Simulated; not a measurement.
BiB2P as one 4-atom ordering (P-4m2) on the zincblende lattice: a single-point calculation (r2SCAN). The cell was relaxed beforehand with r2SCAN.

```yaml
crystal:
  lattice:
    - [3.5008510564, 0.0, 0.0]
    - [0.0, 3.5008510564, 0.0]
    - [0.0, 0.0, 5.0849639716]
  atoms:
    - { symbol: P, position: [0.0, 0.0, 0.0] }
    - { symbol: B, position: [0.0, 0.5, 0.7953522904] }
    - { symbol: Bi, position: [0.5, 0.5, 0.5] }
    - { symbol: B, position: [0.5, 0.0, 0.2046477096] }
kpoints:
  mp_grid: { grid: [8, 8, 6] }
  band_path:
    path:
      - [0.0, 0.0, 0.0]
      - [0.0, 0.5, 0.0]
      - [0.5, 0.5, 0.0]
      - [0.0, 0.0, 0.5]
      - [0.0, 0.5, 0.5]
      - [0.5, 0.5, 0.5]
    npoints: 1
hamiltonian:
  xc: r2scan
scf:
  occupations: { method: fermi_dirac, width: 0.02 }
  n_extra_bands: 5
output:
  forces: true
  stress: true
  eigenvalues: true
  write_density: true
  write_potential: true
  elf: true
  volumetric_format: npy
```

Some lines of the output have been replaced by numbered gaps.
```
scf.n_extra_bands = 5 over 13 filled bands (N_el = 26.0): the run solves 18 bands
Functional definition: r2SCAN
Crystal: 4 atoms, lattice volume = 62.321 Å³
[1]
Symmetry: 8 space group operations
Space group: P-4m2 (ITA 115)
k-points: 60 of 384 (time reversal used)
SCF 1 converged in 7 iterations: F = -13481.910467 eV  dr2 = 5.44e-9
Free energy (F): -13481.910467 eV
Internal energy: -13481.910301 eV  (E = F + TS)
E sigma→0 (E₀):  -13481.910384 eV
Entropy (-TS):   -0.000166 eV (-0.041 meV/atom)
[2]
--- Forces (eV/Å), atoms counted from 1 ---
[3]
--- Stress (GPa, compression-positive) ---
[4]
--- Band table (eV; the first three rows and the last of 60) ---
[5]
```

The rows of the band table are 0: (0, 0, 0) = Γ, 1: (0, 0, 1/6), 2: (0, 0, 1/3), 59: (-1/2, -1/2, -1/2) = A.

Problem. Give the withheld lines. They hold the Fermi energy and the band table, the stress, the forces, cutoff and plane waves at Γ.

Solution.
```
[1]
Basis set: ecut = 500 eV, 1579 PW (Γ)
[2]
Fermi energy:    11.077994 eV
[3]
  atom   1  P       0.00000      0.00000      0.00000
  atom   2  B       0.00000      0.00000    -0.03249
  atom   3  Bi      0.00000      0.00000      0.00000
  atom   4  B       0.00000      0.00000      0.03249
[4]
        0.057361       0.000000       0.000000
        0.000000       0.057361       0.000000
        0.000000       0.000000      -0.005513
  P = ⅓ Tr σ = 0.0364 GPa (0.364 kbar)
[5]
  k-point 0: bands = […, 1.7087, 6.0669, 6.0669, 10.0933, 11.0767, 11.0767, 11.6817, 12.0324, 13.7797, 13.9944, …]
  k-point 1: bands = […, 2.5853, 6.1723, 6.1723, 9.4722, 10.5134, 10.5134, 11.3936, 12.1447, 14.4448, 14.7101, …]
  k-point 2: bands = […, 4.2455, 6.4252, 6.4252, 7.9513, 9.6574, 9.6574, 11.2352, 12.2998, 14.7602, 15.3050, …]
  k-point 59: bands = […, 2.0943, 2.0943, 5.2745, 5.2745, 5.3249, 5.7058, 15.6506, 15.7151, 15.7151, 16.3917, …]
```
The trailing digits, and the zero of the energies, depend on the potentials and thresholds.

Run as `dft run input.yaml --threads 2 --pin off --max-ram 2211MiB --backend cpu --events-out ev --progress --plain --runs-dir out`.

Values at 0 K without nuclear motion; spin polarisation is off, and the phase may be a hypothetical one.

No spin-orbit coupling is included; it can move band edges with weight on the heavy atoms by tenths of an eV.

Where bands overlap the cell is a metal at that level, and these k meshes limit energies, forces and stress. Overlaps of a few tenths of an eV in semilocal functionals can be an artefact that a hybrid or GW lifts.

Time and hardware: 4 timed runs behind this (inputs of 4 atoms) took 12 to 38 s of wall time each, on 2 threads (processor not recorded). Among them: r2SCAN single point, 24 s; r2SCAN relaxation, 38 s. The times give a sense of scale, and aren't a controlled comparison. The program was a development build.
